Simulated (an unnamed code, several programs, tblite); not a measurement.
Energy against volume for an ordered 4-atom cell of LaYN2 on the wurtzite lattice (P3m1), at fixed shape and fractional coordinates, computed by several methods (PBE and r2SCAN, where shown, with plane waves in the unnamed code); the cell shown is that of r2SCAN. With free coordinates or axes held, a curve is too stiff, and on another method's shape its minimum isn't the method's own volume. The symmetry is P3m1 (No. 156, trigonal); conventional cell a = 4.052 Å, c = 5.543 Å, 19.70 Å³ an atom. Around Y lie 4 N at 2.25–2.36 Å; around La lie 4 N at 2.38–2.55 Å; around N lie 1 Y at 2.25 Å and 3 La at 2.38 Å; around N lie 3 Y at 2.36 Å and 1 La at 2.55 Å. The cell comes from a prototype generator: it can be a known phase or a hypothetical one. Spin polarisation is off. Energies count from each curve's lowest point; fits are third-order Birch-Murnaghan.

```
CELL_PARAMETERS angstrom
4.05155 0.00000 0.00000
-2.02578 3.50875 0.00000
0.00000 0.00000 5.54344
ATOMIC_POSITIONS crystal
Y 0.33333 0.66667 0.97675
La 0.66667 0.33333 0.46486
N 0.33333 0.66667 0.38338
N 0.66667 0.33333 0.92500
```

r2SCAN, on the shape of its own relaxed cell:
```csv
V (Å³/atom),E (meV/atom)
18.519,27.48
19.110,6.53
19.701,0.00
20.292,5.92
20.883,22.59
```
V₀ = 19.70 Å³ an atom and B₀ = 112 GPa.

Question: PBE, on the shape of its own relaxed cell, gives
```tsv
V (Å³/atom)	E (meV/atom)
18.725	26.07
19.323	6.20
19.921	0.00
20.518	5.61
21.116	21.38
```
What equilibrium volume and bulk modulus follow?

Answer: V₀ = 19.92 Å³ an atom and B₀ = 105 GPa.

light PBE (260 eV, its own mesh), on the shape of the cell shown:

| V (Å³/atom) | E (meV/atom) |
| --- | --- |
| 18.125 | 67.04 |
| 18.913 | 12.47 |
| 19.701 | 0.00 |
| 20.489 | 0.89 |
| 21.277 | 22.86 |
| 22.065 | 56.23 |

The points scatter about a smooth fit, as a low cutoff and a light mesh can make them, so no fit is quoted.

GFN1-xTB (tblite), on the shape of the cell shown, as a cluster of 72 atoms at the zone centre:
```csv
V (Å³/atom),E (meV/atom)
17.337,45.57
18.519,31.45
19.701,18.93
20.883,8.26
22.065,0.00
```
This method gives a far smaller gap than DFT in a full basis, or none.
The lowest point is an end point, so the minimum isn't bracketed.

The runs are scalar-relativistic, without spin-orbit coupling.

Wall times, where recorded: PBE single point in the unnamed code (11 runs, 4 atoms), 0.97 to 2.3 s each on 2 threads; r2SCAN single point in the unnamed code (5 runs, 4 atoms), 5.8 to 7.1 s each on 2 threads. They ran on Arm Neoverse V1. The hosts were shared, so the times are rough. The unnamed code was a development build.
